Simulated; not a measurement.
Computed with DFT PBE, scalar-relativistic, plane waves, PAW. All cells share a 420 eV cutoff and Γ-centred k meshes spaced at most about 0.3 Å⁻¹ (about 0.25 or finer for metals, 2π included). No spin polarisation.

Temperature and zero-point effects are left out.

Compare these two cells of SnGe₂, each relaxed at this level.

A. Space group Imma (No. 74), orthorhombic, a = 4.259 Å, b = 12.891 Å, c = 6.092 Å. Around Sn lie 2 Ge at 2.69 Å and 2 Sn at 2.81 Å; Ge has 3 Ge at 2.51–2.55 Å and 1 Sn at 2.69 Å.

B. Space group P-3m1 (No. 164), trigonal, a = 4.278 Å, c = 10.655 Å. Sn is surrounded by 1 Ge at 2.68 Å and 3 Sn at 2.78 Å; Ge on its first site has 4 Ge at 2.51–2.58 Å; around Ge on its second site lie 3 Ge at 2.58 Å and 1 Sn at 2.68 Å.

Question: Which is lower in energy, and by how much?

Answer: A is lower, by 41 meV/atom. A has Sn and Ge ordered on diamond sites, space group Imma (No. 74), 27.9 Å³/atom and no gap on its mesh; B has Sn and Ge ordered on diamond sites, space group P-3m1 (No. 164), 28.1 Å³/atom and no gap. Counting Ge atoms around Sn (those within 1.25 times the shortest such distance or 1.15 times the sum of covalent radii), A has Sn 2 and B has Sn 1. Even the lower one lies +0.05 eV/atom against the reference forms of the elements (uncorrected), so neither is stable at this level. Both come from invented guesses. The lowest form computed isn't among them: it has Sn and Ge ordered on diamond sites, space group P-3m1 (No. 164), 28.0 Å³/atom and lies 10 meV/atom below the best shown.

The zero gap of Imma, P-3m1 may come from the functional, which often closes small gaps. Cells relaxed within their symmetry can be saddle points. Some structure types and database cells were kept out of the candidates from the start, so a known form may be missing.
